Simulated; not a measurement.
# In2Pt: from a trial structure to a relaxed crystal

Theory: DFT PBE, scalar-relativistic, plane waves, PAW. Cutoff 420 eV, Γ-centred k mesh, Gaussian smearing, no spin polarisation in the final step.

The start puts In2Pt on the AlB2 structure type (P6/mmm, No. 191), with Pt in place of Al, In in place of B, at a guessed volume.

```xyz
3
Lattice="4.2516 0.0000 0.0000 -2.1258 3.6820 0.0000 0.0000 0.0000 4.5906" Properties=species:S:1:pos:R:3 pbc="T T T"
In    0.0000    2.4546    2.2953
In    2.1258    1.2273    2.2953
Pt    0.0000    0.0000    0.0000
```

Cell and atoms relax at zero pressure; the relaxation can't lower the symmetry of the start. After a coarse first stage the cell is made exact in the group found at 0.06 Å.

Formation energies are uncorrected and refer to the elements' standard structures at the same level.

Q: Which crystal results?

A: It keeps P6/mmm (No. 191), but not the shape of the type it started on. Conventional cell: a = 5.040 Å, c = 2.896 Å. In has 5 In at 2.90–2.91 Å and 6 Pt at 3.25 Å; around Pt lie 2 Pt at 2.90 Å and 12 In at 3.25 Å.

```xyz
3
Lattice="5.0400 0.0000 0.0000 -2.5200 4.3647 0.0000 0.0000 0.0000 2.8958" Properties=species:S:1:pos:R:3 pbc="T T T"
In    0.0000    2.9098    1.4479
In    2.5200    1.4549    1.4479
Pt    0.0000    0.0000    0.0000
```

Q: What are its volume, energy, density and gap?

A: The volume per atom is 21.23 Å³, the density is 11.07 g/cm³ and the energy over the elements is 0.10 eV/atom. The gap on the 12×12×14 mesh is 0 eV (a metal).

The final run used a 12×12×14 mesh on its 3-atom cell and 0.10 eV smearing. The k mesh leaves about 4 meV/atom of noise in metals. Spin–orbit coupling is left out. Symmetry constrained the relaxation, so the result can be a saddle point.

Cost: 6 timed runs behind this took 2.2 to 52 s of wall time each (median 21 s), on one thread (processor not recorded). Among them: PBE single point, 2.2 s; PBE cell relaxation (3 runs), 11 to 52 s each. Each time covers all that its run computed. The program was a development build.
